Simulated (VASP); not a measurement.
The system is GaBi.

```
Ga Bi
1.0
     0.00000    3.18266    3.18266
     3.18266    0.00000    3.18266
     3.18266    3.18266    0.00000
Ga Bi
1 1
Direct
  0.00000 0.00000 0.00000
  0.25000 0.25000 0.25000
```

The cell was built by a generator and needn't be a form met in nature.

* Program: VASP 6.6.1
* Task: relaxation of cell and atoms
* Functional: PBE
* Potentials or basis: VASP PAW PBE potentials, release 64 (Ga_d, Bi_d)
* Cutoff: 600 eV
* k mesh: 10 × 10 × 10
* Occupations: gaussian, width 0.03 eV
* Spin: no spin polarisation

At the start: pressure 1.6 GPa; volume 32.24 Å³/atom.

Problem. How do energy, volume and symmetry change on relaxing?

Solution. Over 3 steps the energy falls by 6.6 meV/atom and the volume is 33.59 Å³/atom (+4.2 %); space group F-43m (No. 216, to 0.05 Å).

Step by step:
```
step  energy change (eV)  largest force (eV/Å)  pressure (GPa)  volume (Å³)
   1              0.0000                0.0000            1.64        64.48
   2             -0.0128                0.0000           -0.21        67.60
   3             -0.0131                0.0000            0.01        67.18
```

Final structure:
```
CELL_PARAMETERS angstrom
0.00000 3.22656 3.22656
3.22656 0.00000 3.22656
3.22656 3.22656 0.00000
ATOMIC_POSITIONS crystal
Ga 0.00000 0.00000 0.00000
Bi 0.25000 0.25000 0.25000
```

Time and hardware: the PBE cell relaxation behind this (2 atoms in its input) needed 1.7 min on one MPI rank of AMD EPYC 9R14 (Zen 4). Launch command: `mpirun -np 1 vasp_std > vasp.out`. The host was shared, so the time is rough.
